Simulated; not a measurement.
Method: DFT PBE, scalar-relativistic, plane waves, PAW. Settings: cutoff 420 eV, Γ-centred meshes spaced at most about 0.3 Å⁻¹, and about 0.25 Å⁻¹ or finer for metals (2π included), Gaussian smearing. No spin polarisation.

Each guess is relaxed in cell and atoms at zero pressure, on a coarse mesh first where it starts far from rest and then on a converged one. The steps can't lower the symmetry of the start, but it can rise. Energies are static (0 K, no zero-point motion).

Two unrelaxed guesses for MgBeTe3:

A.

```xyz
5
Lattice="3.5858 -3.5798 0.0000 3.5858 3.5798 0.0000 -0.0143 0.0000 5.0649" Properties=species:S:1:pos:R:3 pbc="T T T"
Mg    3.5891    0.0000    2.4570
Be    0.0168    0.0000    0.0072
Te    1.8060   -1.8090    2.4423
Te    3.5267    0.0000    4.9888
Te    1.8060    1.8090    2.4423
```

B.

```xyz
5
Lattice="4.1048 0.0000 0.0000 0.0000 4.1048 0.0000 0.0000 0.0000 7.4249" Properties=species:S:1:pos:R:3 pbc="T T T"
Mg    0.0000    0.0000    0.0000
Be    2.0524    2.0524    3.7124
Te    2.0524    2.0524    5.6987
Te    2.0524    2.0524    1.7261
Te    0.0000    0.0000    3.7124
```

Task: Where do they end, and which end is lower?

Result: A ends lower, by 99 meV/atom. A: Cm at 26.0 Å³/atom → Cm at 34.4 Å³/atom; B: P4/mmm at 25.0 Å³/atom → P4/mmm at 23.9 Å³/atom. Counting Te atoms around Be and Mg (those within 1.25 times the shortest such distance or 1.15 times the sum of covalent radii; a plus sign parts nearer from farther groups), the end of A has Mg 4+2, Be 3 and the end of B has Mg 8, Be 6. End of A. Conventional cell: a = 7.948 Å, b = 9.115 Å, c = 4.952 Å, β = 106.2°. Around Mg lie 4 Te at 2.83–2.86 Å and 2 Te at 3.38 Å; Be has 3 Te at 2.31–2.35 Å; Te on a site of symmetry 1 has 1 Be at 2.31 Å and 1 Mg at 2.86 Å; 1 more site not described. End of B. Conventional cell: a = 3.764 Å, c = 8.436 Å. Mg has 8 Te at 3.11 Å; around Be lie 6 Te at 2.60–2.66 Å; around Te on a site of symmetry 4mm lie 1 Be at 2.60 Å and 4 Mg at 3.11 Å; 1 more site not described.

Ends held by symmetry can be saddle points. Spin–orbit coupling, which can matter for Te, is left out.
